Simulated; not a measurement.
Computed with DFT PBE, scalar-relativistic, plane waves, PAW. Cutoff 420 eV, Γ-centred meshes of about 0.25 Å⁻¹ or finer for metals and 0.3 Å⁻¹ for insulators (2π included), Gaussian smearing. No spin polarisation.

These are static total energies at zero pressure.

Two forms of Mg3SnO4 were relaxed alike.

A. Space group P-4m2 (No. 115), tetragonal, a = 3.361 Å, c = 9.889 Å. Mg on a site of symmetry 2mm is surrounded by 4 O at 2.01 Å; Mg on a site of symmetry -4m2 is surrounded by 4 O at 2.01 Å; Sn is surrounded by 4 O at 2.35 Å; O on its first site is surrounded by 4 Mg at 2.01 Å; O on its second site is surrounded by 2 Mg at 2.01 Å and 2 Sn at 2.35 Å.

B. Space group P4/nmm (No. 129), tetragonal, a = 3.104 Å, c = 19.266 Å. Around Mg on its first site lie 6 O at 2.09–2.20 Å; Mg on its second site has 2 O at 2.00–2.07 Å and 4 O at 2.20 Å; Mg on its third site has 6 O at 2.08–2.20 Å; around Sn lie 4 O at 2.30 Å and 1 O at 2.64 Å; O on its first site is surrounded by 6 Mg at 2.08–2.20 Å; 3 more sites not described.

Problem. Which form is favoured at zero pressure, and by what margin per atom?

Solution. B is lower, by 117 meV/atom. A has Mg and Sn ordered on zinc blende sites, space group P-4m2 (No. 115), 14.0 Å³/atom and a gap of 0.40 eV on its mesh; B has space group P4/nmm (No. 129), 11.6 Å³/atom and a gap of 1.15 eV. Counting O atoms around Mg and Sn (those within 1.25 times the shortest such distance or 1.15 times the sum of covalent radii; a plus sign parts nearer from farther groups), A has Mg 4, Sn 4 and B has Mg 6, Sn 4+1. Both come from trial cells of a structure search.

No dispersion correction is applied, so the spacing and binding between layers, chains or molecules are poorly described (P4/nmm), and this can change margins and order among such cells. Kohn–Sham gaps at this level usually fall short of measured ones. B has imaginary phonons (to 86i cm⁻¹), so it is a saddle point at this level. A kick in its own cell came back all the same. Other cells relaxed within their symmetry can be saddle points.

Wall times, where recorded: PBE cell relaxation (2 runs, 8 to 16 atoms), 84 s to 2.5 min each on one thread; PBE phonon run, 26 min on 3 threads. They ran on Intel Xeon Gold 6455B (Sapphire Rapids). Launch command of the longest: `dft run input.yaml --threads 3 --pin off --max-ram 7680MiB --backend cpu --events-out ev --progress --plain --runs-dir out`. Each time covers all that its run computed. The hosts were shared, so the times are rough. The program was a development build.
